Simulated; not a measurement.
A generator proposed this cell of BeCdTe₄.

```
Be Cd Te
1.0
     6.25023    0.00000    0.00000
    -3.12512    5.41286    0.00000
     0.00000    0.00000    4.92367
Be Cd Te
1 1 4
Direct
  0.33333 0.66667 0.00000
  0.00000 0.00000 0.00000
  0.66667 0.33333 0.00000
  0.00453 0.50227 0.50000
  0.49773 0.50227 0.50000
  0.49773 0.99547 0.50000
```

Method: DFT PBE, scalar-relativistic, plane waves, PAW. Plane waves to 420 eV, a k mesh through Γ of 3×3×4 on the computed 6-atom cell and Gaussian smearing (0.10 eV); no spin polarisation.

The zero of energy is the elements' standard structures at the same level; no fitted shifts are applied.

Q: Estimate its pressure, forces and energy as it stands.

A: The pressure is 4.3 GPa (the mean over three directions, positive in compression), the largest force is 0.40 eV/Å, and the energy is +0.70 eV/atom against the elements. The shortest distance is 3.04 Å.

Q: How much does it gain on relaxing, and where does it end?

A: Relaxing gains about 0.41 eV/atom (the start's value is from the coarse mesh, so the gain is rough) in 26 ionic steps and ends at +0.29 eV/atom on the finer mesh. The symmetry stays P-6m2 (No. 187). The volume per atom grows by 14.5 %, from 27.8 to 31.8 Å³. The shortest distance goes from 3.04 Å (Be–Te) to 2.62 Å (Be–Te). The ratio c/a of the conventional cell changes by a factor of 0.60. Conventional cell: a = 7.757 Å, c = 3.659 Å. Be has 6 Te at 2.62 Å; Cd is surrounded by 2 Cd at 3.66 Å; Te on a site of symmetry -6m2 is surrounded by 6 Te at 3.19 Å and 2 Te at 3.66 Å; 1 more site not described.

The last run used a 6×6×10 mesh (in the run's order of axes) for its 6-atom cell and Gaussian smearing of 0.10 eV. Spin–orbit coupling, which can matter for Te, is left out. The reference form of Te is held partly by dispersion forces, which this level lacks. The relaxation can't lower the symmetry of the start. A structure relaxed within its symmetry needn't be a true minimum. Another cell of BeCdTe4 relaxed alike, in P-6m2, lies 201 meV/atom lower, so this cell isn't the stable form at this level.

Wall time of the runs with 6 atoms in the input, where recorded: PBE single point, 13 s; PBE cell relaxation (4 runs), 93 s to 9.4 min each. They ran on one thread of Intel Xeon at 2.5 GHz (Skylake/Cascade Lake). Launch command: `dft run input.yaml --threads 1 --pin off --max-ram 2560MiB --backend cpu --events-out ev --progress --plain --runs-dir out`. Each time covers all that its run computed. The hosts were shared, and the program was a development build.
